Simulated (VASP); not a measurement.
# Si: quasi-harmonic thermal expansion

Si, Fd-3m (no. 227), 2 atoms in the cell. LDA, quasi-harmonic thermal expansion; PAW potentials Si (LDA set).

Geometry: relaxed with this functional; Supercell: 3 × 3 × 3.

## Input

INCAR.step1:
```
  PREC = Accurate
  ENCUT = 370
  EDIFF = 1E-7
  ISMEAR = 0
  SIGMA = 0.02
  LREAL = False
  LASPH = True
  ALGO = Normal
  NELM = 120
  LWAVE = False
  LCHARG = False
  GGA = CA
  KPAR = 8
  ISIF = 2
```

INCAR.step7, as INCAR.step1 but for:
```
- ENCUT = 370
- KPAR = 8
+ ENCUT = 390
+ LPHON_DISPERSION = True
+ PHON_NWRITE = -2
+ KPAR = 2
+ IBRION = 6
+ NFREE = 2
+ POTIM = 0.015
+ NSW = 1
```

KPOINTS.step1:
```
k-points
0
Gamma
  10 10 10
```

KPOINTS.step7:
```
Automatic mesh
0
Gamma
  3 3 3
  0 0 0
```

QPOINTS:
```
q mesh
0
Gamma
  10 10 10
  0 0 0
```

POSCAR.step1:
```
Si
 1.0000000000000000
     0.0000000000000000    2.6741492205639332    2.6741492205639332
     2.6741492205639332    0.0000000000000000    2.6741492205639332
     2.6741492205639332    2.6741492205639332    0.0000000000000000
 Si
   2
Direct
  0.5000000000000000  0.5000000000000000  0.5000000000000000
  0.7500000000000002  0.7500000000000002  0.7500000000000002
```

POSCAR.step2:
```
Si
 1.0000000000000000
     0.0000000000000000    2.6924033639634533    2.6924033639634533
     2.6924033639634533    0.0000000000000000    2.6924033639634533
     2.6924033639634533    2.6924033639634533    0.0000000000000000
 Si
   2
Direct
  0.5000000000000000  0.5000000000000000  0.5000000000000000
  0.7500000000000001  0.7500000000000001  0.7500000000000001
```

POSCAR.step3:
```
Si
 1.0000000000000000
     0.0000000000000000    2.7104132864392971    2.7104132864392971
     2.7104132864392971    0.0000000000000000    2.7104132864392971
     2.7104132864392971    2.7104132864392971    0.0000000000000000
 Si
   2
Direct
  0.5000000000000000  0.5000000000000000  0.4999999999999999
  0.7500000000000003  0.7500000000000003  0.7499999999999998
```

POSCAR.step4:
```
Si
 1.0000000000000000
     0.0000000000000000    2.7281869961686582    2.7281869961686582
     2.7281869961686582    0.0000000000000000    2.7281869961686582
     2.7281869961686582    2.7281869961686582    0.0000000000000000
 Si
   2
Direct
  0.5000000000000000  0.5000000000000000  0.5000000000000000
  0.7500000000000001  0.7500000000000001  0.7500000000000001
```

POSCAR.step5:
```
Si
 1.0000000000000000
     0.0000000000000000    2.7457320892683135    2.7457320892683135
     2.7457320892683135    0.0000000000000000    2.7457320892683135
     2.7457320892683135    2.7457320892683135    0.0000000000000000
 Si
   2
Direct
  0.5000000000000000  0.5000000000000000  0.5000000000000000
  0.7500000000000001  0.7500000000000001  0.7500000000000001
```

POSCAR.step6:
```
Si
 1.0000000000000000
     0.0000000000000000    2.7630557783973826    2.7630557783973826
     2.7630557783973826    0.0000000000000000    2.7630557783973826
     2.7630557783973826    2.7630557783973826    0.0000000000000000
 Si
   2
Direct
  0.5000000000000000  0.5000000000000000  0.5000000000000000
  0.7500000000000001  0.7500000000000001  0.7500000000000001
```

POSCAR.step7:
```
Si
 1.0000000000000000
     0.0000000000000000    8.0224476616917997    8.0224476616917997
     8.0224476616917997    0.0000000000000000    8.0224476616917997
     8.0224476616917997    8.0224476616917997    0.0000000000000000
 Si
  54
Direct
  0.1666666666666667  0.1666666666666667  0.1666666666666667
  0.1666666666666667  0.1666666666666667  0.4999999999999999
  0.1666666666666667  0.1666666666666667  0.8333333333333334
  0.1666666666666666  0.4999999999999998  0.1666666666666667
  0.1666666666666668  0.5000000000000000  0.4999999999999998
  0.1666666666666667  0.5000000000000000  0.8333333333333334
  0.1666666666666667  0.8333333333333334  0.1666666666666667
  0.1666666666666665  0.8333333333333334  0.5000000000000000
  0.1666666666666667  0.8333333333333334  0.8333333333333334
  0.4999999999999998  0.1666666666666666  0.1666666666666667
  0.5000000000000000  0.1666666666666668  0.4999999999999998
  0.5000000000000000  0.1666666666666667  0.8333333333333334
  0.4999999999999999  0.4999999999999999  0.1666666666666667
  0.4999999999999999  0.4999999999999999  0.4999999999999999
  0.4999999999999999  0.4999999999999999  0.8333333333333335
  0.4999999999999999  0.8333333333333334  0.1666666666666667
  0.4999999999999998  0.8333333333333334  0.5000000000000000
  0.5000000000000000  0.8333333333333334  0.8333333333333334
  0.8333333333333334  0.1666666666666667  0.1666666666666667
  0.8333333333333334  0.1666666666666665  0.5000000000000000
  0.8333333333333334  0.1666666666666667  0.8333333333333334
  0.8333333333333334  0.4999999999999999  0.1666666666666667
  0.8333333333333334  0.4999999999999998  0.5000000000000000
  0.8333333333333334  0.5000000000000000  0.8333333333333334
  0.8333333333333334  0.8333333333333334  0.1666666666666667
  0.8333333333333334  0.8333333333333334  0.5000000000000000
  0.8333333333333334  0.8333333333333334  0.8333333333333334
  0.2500000000000000  0.2500000000000000  0.2500000000000000
  0.2500000000000000  0.2500000000000000  0.5833333333333334
  0.2500000000000000  0.2500000000000000  0.9166666666666666
  0.2500000000000000  0.5833333333333334  0.2500000000000000
  0.2500000000000000  0.5833333333333334  0.5833333333333334
  0.2500000000000000  0.5833333333333334  0.9166666666666666
  0.2500000000000000  0.9166666666666666  0.2500000000000000
  0.2500000000000000  0.9166666666666666  0.5833333333333334
  0.2500000000000000  0.9166666666666666  0.9166666666666666
  0.5833333333333334  0.2500000000000000  0.2500000000000000
  0.5833333333333334  0.2500000000000000  0.5833333333333334
  0.5833333333333334  0.2500000000000000  0.9166666666666666
  0.5833333333333334  0.5833333333333334  0.2500000000000000
  0.5833333333333334  0.5833333333333334  0.5833333333333334
  0.5833333333333334  0.5833333333333334  0.9166666666666666
  0.5833333333333334  0.9166666666666666  0.2500000000000000
  0.5833333333333334  0.9166666666666666  0.5833333333333334
  0.5833333333333334  0.9166666666666666  0.9166666666666666
  0.9166666666666666  0.2500000000000000  0.2500000000000000
  0.9166666666666666  0.2500000000000000  0.5833333333333334
  0.9166666666666666  0.2500000000000000  0.9166666666666666
  0.9166666666666666  0.5833333333333334  0.2500000000000000
  0.9166666666666666  0.5833333333333334  0.5833333333333334
  0.9166666666666666  0.5833333333333334  0.9166666666666666
  0.9166666666666666  0.9166666666666666  0.2500000000000000
  0.9166666666666666  0.9166666666666666  0.5833333333333334
  0.9166666666666666  0.9166666666666666  0.9166666666666666
```

POSCAR.step8:
```
Si
 1.0000000000000000
     0.0000000000000000    8.0772100918903593    8.0772100918903593
     8.0772100918903593    0.0000000000000000    8.0772100918903593
     8.0772100918903593    8.0772100918903593    0.0000000000000000
 Si
  54
Direct
  0.1666666666666667  0.1666666666666667  0.1666666666666667
  0.1666666666666667  0.1666666666666667  0.4999999999999998
  0.1666666666666667  0.1666666666666667  0.8333333333333333
  0.1666666666666667  0.4999999999999999  0.1666666666666666
  0.1666666666666666  0.4999999999999999  0.4999999999999999
  0.1666666666666665  0.4999999999999997  0.8333333333333335
  0.1666666666666667  0.8333333333333333  0.1666666666666667
  0.1666666666666665  0.8333333333333334  0.5000000000000000
  0.1666666666666669  0.8333333333333335  0.8333333333333330
  0.4999999999999999  0.1666666666666667  0.1666666666666666
  0.4999999999999999  0.1666666666666666  0.4999999999999999
  0.4999999999999997  0.1666666666666665  0.8333333333333335
  0.4999999999999999  0.4999999999999999  0.1666666666666666
  0.4999999999999999  0.4999999999999999  0.4999999999999999
  0.4999999999999999  0.4999999999999999  0.8333333333333333
  0.4999999999999998  0.8333333333333333  0.1666666666666667
  0.4999999999999997  0.8333333333333333  0.5000000000000001
  0.4999999999999998  0.8333333333333331  0.8333333333333334
  0.8333333333333333  0.1666666666666667  0.1666666666666667
  0.8333333333333334  0.1666666666666665  0.5000000000000000
  0.8333333333333335  0.1666666666666669  0.8333333333333330
  0.8333333333333334  0.4999999999999999  0.1666666666666666
  0.8333333333333334  0.4999999999999998  0.5000000000000000
  0.8333333333333333  0.4999999999999999  0.8333333333333333
  0.8333333333333333  0.8333333333333333  0.1666666666666667
  0.8333333333333333  0.8333333333333333  0.5000000000000001
  0.8333333333333333  0.8333333333333333  0.8333333333333333
  0.2500000000000000  0.2500000000000000  0.2500000000000000
  0.2499999999999999  0.2499999999999999  0.5833333333333334
  0.2499999999999999  0.2499999999999999  0.9166666666666667
  0.2500000000000001  0.5833333333333334  0.2499999999999999
  0.2499999999999999  0.5833333333333334  0.5833333333333334
  0.2499999999999999  0.5833333333333334  0.9166666666666667
  0.2500000000000001  0.9166666666666667  0.2499999999999999
  0.2499999999999999  0.9166666666666667  0.5833333333333334
  0.2500000000000002  0.9166666666666665  0.9166666666666665
  0.5833333333333334  0.2500000000000001  0.2499999999999999
  0.5833333333333334  0.2499999999999999  0.5833333333333334
  0.5833333333333334  0.2499999999999999  0.9166666666666667
  0.5833333333333334  0.5833333333333334  0.2499999999999999
  0.5833333333333334  0.5833333333333334  0.5833333333333334
  0.5833333333333334  0.5833333333333334  0.9166666666666667
  0.5833333333333334  0.9166666666666667  0.2499999999999999
  0.5833333333333334  0.9166666666666667  0.5833333333333334
  0.5833333333333336  0.9166666666666665  0.9166666666666665
  0.9166666666666669  0.2500000000000002  0.2499999999999998
  0.9166666666666667  0.2499999999999999  0.5833333333333334
  0.9166666666666665  0.2500000000000002  0.9166666666666665
  0.9166666666666667  0.5833333333333334  0.2499999999999999
  0.9166666666666667  0.5833333333333334  0.5833333333333334
  0.9166666666666665  0.5833333333333336  0.9166666666666665
  0.9166666666666665  0.9166666666666665  0.2500000000000002
  0.9166666666666665  0.9166666666666665  0.5833333333333336
  0.9166666666666665  0.9166666666666665  0.9166666666666665
```

POSCAR.step9:
```
Si
 1.0000000000000000
     0.0000000000000000    8.1312398593178905    8.1312398593178905
     8.1312398593178905    0.0000000000000000    8.1312398593178905
     8.1312398593178905    8.1312398593178905    0.0000000000000000
 Si
  54
Direct
  0.1666666666666667  0.1666666666666667  0.1666666666666667
  0.1666666666666667  0.1666666666666667  0.4999999999999999
  0.1666666666666667  0.1666666666666667  0.8333333333333333
  0.1666666666666668  0.5000000000000002  0.1666666666666666
  0.1666666666666666  0.4999999999999998  0.5000000000000000
  0.1666666666666666  0.5000000000000001  0.8333333333333334
  0.1666666666666665  0.8333333333333331  0.1666666666666669
  0.1666666666666667  0.8333333333333336  0.4999999999999999
  0.1666666666666667  0.8333333333333333  0.8333333333333333
  0.5000000000000002  0.1666666666666668  0.1666666666666666
  0.4999999999999998  0.1666666666666666  0.5000000000000000
  0.5000000000000001  0.1666666666666666  0.8333333333333334
  0.4999999999999999  0.4999999999999999  0.1666666666666667
  0.4999999999999999  0.4999999999999999  0.4999999999999999
  0.4999999999999999  0.4999999999999999  0.8333333333333336
  0.5000000000000001  0.8333333333333334  0.1666666666666666
  0.4999999999999998  0.8333333333333335  0.5000000000000000
  0.5000000000000002  0.8333333333333333  0.8333333333333333
  0.8333333333333331  0.1666666666666665  0.1666666666666669
  0.8333333333333336  0.1666666666666667  0.4999999999999999
  0.8333333333333333  0.1666666666666667  0.8333333333333333
  0.8333333333333334  0.5000000000000001  0.1666666666666666
  0.8333333333333335  0.4999999999999998  0.5000000000000000
  0.8333333333333333  0.5000000000000002  0.8333333333333333
  0.8333333333333333  0.8333333333333333  0.1666666666666667
  0.8333333333333333  0.8333333333333333  0.5000000000000002
  0.8333333333333333  0.8333333333333333  0.8333333333333333
  0.2500000000000000  0.2500000000000000  0.2500000000000000
  0.2500000000000000  0.2500000000000000  0.5833333333333333
  0.2500000000000000  0.2500000000000000  0.9166666666666667
  0.2500000000000000  0.5833333333333333  0.2500000000000000
  0.2499999999999999  0.5833333333333334  0.5833333333333334
  0.2499999999999998  0.5833333333333330  0.9166666666666670
  0.2500000000000000  0.9166666666666667  0.2500000000000000
  0.2499999999999998  0.9166666666666665  0.5833333333333335
  0.2500000000000001  0.9166666666666666  0.9166666666666666
  0.5833333333333333  0.2500000000000000  0.2500000000000000
  0.5833333333333334  0.2499999999999999  0.5833333333333334
  0.5833333333333330  0.2499999999999998  0.9166666666666670
  0.5833333333333334  0.5833333333333334  0.2499999999999999
  0.5833333333333334  0.5833333333333334  0.5833333333333334
  0.5833333333333334  0.5833333333333334  0.9166666666666666
  0.5833333333333333  0.9166666666666667  0.2500000000000000
  0.5833333333333331  0.9166666666666664  0.5833333333333336
  0.5833333333333336  0.9166666666666669  0.9166666666666664
  0.9166666666666667  0.2500000000000000  0.2500000000000000
  0.9166666666666665  0.2499999999999998  0.5833333333333335
  0.9166666666666666  0.2500000000000001  0.9166666666666666
  0.9166666666666667  0.5833333333333333  0.2500000000000000
  0.9166666666666664  0.5833333333333331  0.5833333333333336
  0.9166666666666669  0.5833333333333336  0.9166666666666664
  0.9166666666666666  0.9166666666666666  0.2500000000000001
  0.9166666666666666  0.9166666666666666  0.5833333333333334
  0.9166666666666666  0.9166666666666666  0.9166666666666666
```

POSCAR.step10:
```
Si
 1.0000000000000000
     0.0000000000000000    8.1845609885059751    8.1845609885059751
     8.1845609885059751    0.0000000000000000    8.1845609885059751
     8.1845609885059751    8.1845609885059751    0.0000000000000000
 Si
  54
Direct
  0.1666666666666667  0.1666666666666667  0.1666666666666667
  0.1666666666666666  0.1666666666666666  0.4999999999999999
  0.1666666666666666  0.1666666666666666  0.8333333333333334
  0.1666666666666666  0.4999999999999999  0.1666666666666667
  0.1666666666666666  0.4999999999999999  0.4999999999999999
  0.1666666666666663  0.4999999999999996  0.8333333333333337
  0.1666666666666667  0.8333333333333334  0.1666666666666666
  0.1666666666666664  0.8333333333333331  0.5000000000000001
  0.1666666666666667  0.8333333333333333  0.8333333333333333
  0.4999999999999999  0.1666666666666666  0.1666666666666667
  0.4999999999999999  0.1666666666666666  0.4999999999999999
  0.4999999999999996  0.1666666666666663  0.8333333333333337
  0.4999999999999999  0.4999999999999999  0.1666666666666666
  0.4999999999999999  0.4999999999999999  0.4999999999999999
  0.4999999999999999  0.4999999999999999  0.8333333333333331
  0.4999999999999999  0.8333333333333334  0.1666666666666666
  0.4999999999999997  0.8333333333333329  0.5000000000000003
  0.5000000000000002  0.8333333333333335  0.8333333333333330
  0.8333333333333334  0.1666666666666667  0.1666666666666666
  0.8333333333333331  0.1666666666666664  0.5000000000000001
  0.8333333333333333  0.1666666666666667  0.8333333333333333
  0.8333333333333334  0.4999999999999999  0.1666666666666666
  0.8333333333333330  0.4999999999999998  0.5000000000000002
  0.8333333333333335  0.5000000000000002  0.8333333333333330
  0.8333333333333333  0.8333333333333333  0.1666666666666667
  0.8333333333333333  0.8333333333333333  0.5000000000000000
  0.8333333333333333  0.8333333333333333  0.8333333333333333
  0.2500000000000000  0.2500000000000000  0.2500000000000000
  0.2500000000000000  0.2500000000000000  0.5833333333333333
  0.2500000000000000  0.2500000000000000  0.9166666666666667
  0.2500000000000000  0.5833333333333333  0.2500000000000000
  0.2499999999999999  0.5833333333333334  0.5833333333333334
  0.2499999999999998  0.5833333333333330  0.9166666666666670
  0.2500000000000000  0.9166666666666667  0.2500000000000000
  0.2499999999999998  0.9166666666666665  0.5833333333333335
  0.2500000000000001  0.9166666666666666  0.9166666666666666
  0.5833333333333333  0.2500000000000000  0.2500000000000000
  0.5833333333333334  0.2499999999999999  0.5833333333333334
  0.5833333333333330  0.2499999999999998  0.9166666666666670
  0.5833333333333334  0.5833333333333334  0.2499999999999999
  0.5833333333333334  0.5833333333333334  0.5833333333333334
  0.5833333333333334  0.5833333333333334  0.9166666666666666
  0.5833333333333333  0.9166666666666667  0.2500000000000000
  0.5833333333333331  0.9166666666666664  0.5833333333333336
  0.5833333333333336  0.9166666666666669  0.9166666666666664
  0.9166666666666667  0.2500000000000000  0.2500000000000000
  0.9166666666666665  0.2499999999999998  0.5833333333333335
  0.9166666666666666  0.2500000000000001  0.9166666666666666
  0.9166666666666667  0.5833333333333333  0.2500000000000000
  0.9166666666666664  0.5833333333333331  0.5833333333333336
  0.9166666666666669  0.5833333333333336  0.9166666666666664
  0.9166666666666666  0.9166666666666666  0.2500000000000001
  0.9166666666666666  0.9166666666666666  0.5833333333333334
  0.9166666666666666  0.9166666666666666  0.9166666666666666
```

2 further input files aren't shown.

Commands (each step's output is kept before the next begins):
```
cat potpaw_LDA.64/Si/POTCAR > POTCAR
cp INCAR.step1 INCAR
cp KPOINTS.step1 KPOINTS
cp POSCAR.step1 POSCAR
mpirun -np 8 vasp_std > vasp.out
rm WAVECAR CHG
cp POSCAR.step2 POSCAR
mpirun -np 8 vasp_std > vasp.out
rm WAVECAR CHG
cp POSCAR.step3 POSCAR
mpirun -np 8 vasp_std > vasp.out
rm WAVECAR CHG
cp POSCAR.step4 POSCAR
mpirun -np 8 vasp_std > vasp.out
rm WAVECAR CHG
cp POSCAR.step5 POSCAR
mpirun -np 8 vasp_std > vasp.out
rm WAVECAR CHG
cp POSCAR.step6 POSCAR
mpirun -np 8 vasp_std > vasp.out
rm WAVECAR CHG
cp INCAR.step7 INCAR
cp KPOINTS.step7 KPOINTS
cp POSCAR.step7 POSCAR
mpirun -np 8 vasp_std > vasp.out
rm WAVECAR CHG
cp POSCAR.step8 POSCAR
mpirun -np 8 vasp_std > vasp.out
rm WAVECAR CHG
cp POSCAR.step9 POSCAR
mpirun -np 8 vasp_std > vasp.out
rm WAVECAR CHG
cp POSCAR.step10 POSCAR
mpirun -np 8 vasp_std > vasp.out
rm WAVECAR CHG
cp POSCAR.step11 POSCAR
mpirun -np 8 vasp_std > vasp.out
rm WAVECAR CHG
cp POSCAR.step12 POSCAR
mpirun -np 8 vasp_std > vasp.out
```

## Result

- Linear expansion at 300 K (10⁻⁶/K): 2.0
- Thermodynamic Grüneisen parameter at 300 K: 0.33
- Static bulk modulus (GPa): 96.6

Quasi-harmonic results:

| K | volume (Å³/atom) | bulk modulus (GPa) | volume expansion (10⁻⁶/K) | C_p (k_B/atom) |
|---|---|---|---|---|
| 0 | 19.811 | 94.9 | -0.0 | 0.000 |
| 50 | 19.810 | 94.9 | -2.1 | 0.323 |
| 100 | 19.807 | 94.7 | -3.2 | 0.932 |
| 150 | 19.805 | 94.4 | -0.7 | 1.477 |
| 200 | 19.806 | 94.0 | 2.1 | 1.899 |
| 300 | 19.814 | 93.0 | 5.9 | 2.393 |
| 400 | 19.828 | 92.0 | 7.9 | 2.631 |
| 500 | 19.845 | 91.0 | 9.1 | 2.757 |
| 600 | 19.864 | 90.0 | 9.9 | 2.831 |
| 800 | 19.905 | 87.9 | 10.9 | 2.910 |

Limits: the static energies keep one cutoff and one mesh throughout; the series move the phonon steps alone; the cell was relaxed beforehand at a higher cutoff and on a dense mesh; whether these settings would do for relaxing it wasn't tried.

VASP 6.6.1 took 3336 s on 8 cores (Intel Xeon Platinum 8488C (Sapphire Rapids)), a shared host.
